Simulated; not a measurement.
The calculation used an electronic-structure code, DFT PBE, scalar-relativistic, plane waves, PAW. Settings: cutoff 420 eV, Γ-centred meshes spaced at most about 0.3 Å⁻¹, and about 0.25 Å⁻¹ or finer for metals (2π included), Gaussian smearing. No spin polarisation.

Each guess is relaxed in cell and atoms at zero pressure, on a coarse mesh first where it starts far from rest and then on a converged one. The steps can't lower the symmetry of the start, but it can rise. Energies are static (0 K, no zero-point motion).

Two unrelaxed guesses for ZrCdF₄:

Guess 1.

```cif
data_structure
_symmetry_space_group_name_H-M 'F-43m'
_symmetry_Int_Tables_number 216
_cell_length_a 6.8733
_cell_length_b 6.8733
_cell_length_c 6.8733
_cell_angle_alpha 90.000
_cell_angle_beta 90.000
_cell_angle_gamma 90.000
_cell_volume 324.71
loop_
_atom_site_label
_atom_site_type_symbol
_atom_site_symmetry_multiplicity
_atom_site_Wyckoff_symbol
_atom_site_fract_x
_atom_site_fract_y
_atom_site_fract_z
_atom_site_occupancy
Zr1 Zr 4 a 0.00000 0.00000 0.00000 1
Cd1 Cd 4 d 0.25000 0.25000 0.75000 1
F1 F 16 e 0.62479 0.12479 0.87521 1
```

Guess 2.

```cif
data_structure
_symmetry_space_group_name_H-M 'P4/mmm'
_symmetry_Int_Tables_number 123
_cell_length_a 4.1580
_cell_length_b 4.1580
_cell_length_c 6.6495
_cell_angle_alpha 90.000
_cell_angle_beta 90.000
_cell_angle_gamma 90.000
_cell_volume 114.96
loop_
_atom_site_label
_atom_site_type_symbol
_atom_site_symmetry_multiplicity
_atom_site_Wyckoff_symbol
_atom_site_fract_x
_atom_site_fract_y
_atom_site_fract_z
_atom_site_occupancy
Zr1 Zr 1 d 0.50000 0.50000 0.50000 1
Cd1 Cd 1 a 0.00000 0.00000 0.00000 1
F1 F 2 g 0.00000 0.00000 0.68419 1
F2 F 2 f 0.50000 0.00000 0.00000 1
```

Question: Do they relax into the same structure? If not, which is lower?

Answer: No. Guess 2 ends lower, by 44 meV/atom. Guess 1: F-43m at 13.5 Å³/atom → F-43m at 12.2 Å³/atom; Guess 2: P4/mmm at 19.2 Å³/atom → P4/mmm at 19.4 Å³/atom. Counting F atoms around Cd and Zr (those within 1.25 times the shortest such distance or 1.15 times the sum of covalent radii; a plus sign parts nearer from farther groups; the shortest distance is added where it is long for a bond), the end of guess 1 has Zr 12 from 2.8 Å, Cd 12 from 2.8 Å and the end of guess 2 has Zr 8 from 3.1 Å, Cd 4+2. End of guess 1. Conventional cell: a = 6.641 Å. Zr is surrounded by 12 F at 2.75 Å and 4 Cd at 2.88 Å; Cd is surrounded by 12 F at 2.75 Å and 4 Zr at 2.88 Å; around F lie 6 F at 2.34–2.36 Å, 3 Zr at 2.75 Å and 3 Cd at 2.75 Å. End of guess 2. Conventional cell: a = 3.999 Å, c = 7.282 Å. Zr has 8 F at 3.07 Å; around Cd lie 4 F at 2.00 Å and 2 F at 2.44 Å; F on a site of symmetry 4mm has 1 F at 2.40 Å, 1 Cd at 2.44 Å, 4 Zr at 3.07 Å and 4 F at 3.16 Å; 1 more site not described.

Ends held by symmetry can be saddle points.
